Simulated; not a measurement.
Computed with DFT PBE, scalar-relativistic, plane waves, PAW. All cells share a 420 eV cutoff and Γ-centred k meshes spaced at most about 0.3 Å⁻¹ (about 0.25 or finer for metals, 2π included). No spin polarisation in the final relaxations.

Each of these unrelaxed guesses is relaxed in cell and atoms within its symmetry. A guess keeps its type if space group and coordination stay and the shape of the cell changes little (axis ratios within about 15 %, angles within 6°); the volume may change.

1. Mg2CdS

```
CELL_PARAMETERS angstrom
3.85651 0.00000 0.00000
-1.92826 3.33984 0.00000
0.00000 0.00000 7.81290
ATOMIC_POSITIONS crystal
Mg 0.00000 0.00000 0.28772
Mg 0.00000 0.00000 0.71228
Cd 0.00000 0.00000 0.00000
S 0.00000 0.00000 0.50000
```

2. SiGe2

```
CELL_PARAMETERS angstrom
3.70090 0.00000 0.00000
-1.85045 3.20507 0.00000
0.00000 0.00000 9.06531
ATOMIC_POSITIONS crystal
Si 0.33333 0.66667 0.79167
Si 0.66667 0.33333 0.20833
Ge 0.66667 0.33333 0.45833
Ge 0.00000 0.00000 0.12500
Ge 0.33333 0.66667 0.54167
Ge 0.00000 0.00000 0.87500
```

3. In2Ga3N5

```
CELL_PARAMETERS angstrom
1.77467 1.02461 14.49013
-1.77467 1.02461 14.49013
0.00000 -2.04921 14.49013
ATOMIC_POSITIONS crystal
In 0.90000 0.90000 0.90000
In 0.10000 0.10000 0.10000
Ga 0.30000 0.30000 0.30000
Ga 0.50000 0.50000 0.50000
Ga 0.70000 0.70000 0.70000
N 0.00000 0.00000 0.00000
N 0.60000 0.60000 0.60000
N 0.20000 0.20000 0.20000
N 0.80000 0.80000 0.80000
N 0.40000 0.40000 0.40000
```

4. Lu5N

```
CELL_PARAMETERS angstrom
5.30770 0.00000 0.00000
-2.65385 4.59660 0.00000
0.00000 0.00000 5.93606
ATOMIC_POSITIONS crystal
Lu 0.50000 0.00000 0.00000
Lu 0.00000 0.50000 0.00000
Lu 0.50000 0.50000 0.00000
Lu 0.33333 0.66667 0.50000
Lu 0.66667 0.33333 0.50000
N 0.00000 0.00000 0.00000
```

Task: Which guesses survive the relaxation?

Result: Guesses 2, 3 and 4 keep their type.

| guess | kept | start group | end group | V start (Å³/atom) | V end | b/a and c/a, end over start | nearest neighbours start | nearest neighbours end |
| --- | --- | --- | --- | --- | --- | --- | --- | --- |
| 1 | no | P6/mmm | P6/mmm | 25.2 | 24.1 | 1.00, 1.69 | Cd 2, Mg 1, S 2 | Cd 8, Mg 1, S 2 |
| 2 | yes | P-3m1 | P-3m1 | 17.9 | 22.6 | 1.00, 1.00 | Ge 4, Si 4 | Ge 4, Si 4 |
| 3 | yes | R-3m | R-3m | 15.8 | 11.0 | 1.00, 1.00 | Ga 6, In 6, N 6 | Ga 6, In 6, N 6 |
| 4 | yes | P6/mmm | P6/mmm | 24.1 | 30.0 | 1.00, 0.92 | Lu 6/9, N 6 | Lu 6/9, N 6 |

Neighbours count within 15 % of an atom's shortest distance; end groups are read at 0.02 Å (0.05 Å in metals).

A magnetic state wasn't ruled out in cells without spin, among them Mg2CdS P6/mmm, Lu5N P6/mmm. Cells relaxed within their symmetry can be saddle points.

In counts of neighbours, a slash parts the counts of unlike sites.

Cost: 4 of the runs behind this (PBE cell relaxation; inputs of 4 to 10 atoms) took 63 to 95 s of wall time each, on 1 to 4 threads of Arm Neoverse V1 or Arm Neoverse V2. Launch command of the longest: `dft run input.yaml --threads 1 --pin off --max-ram 2560MiB --backend cpu --events-out ev --progress --plain --runs-dir out`. The hosts were shared, so the times are rough. The program was a development build.
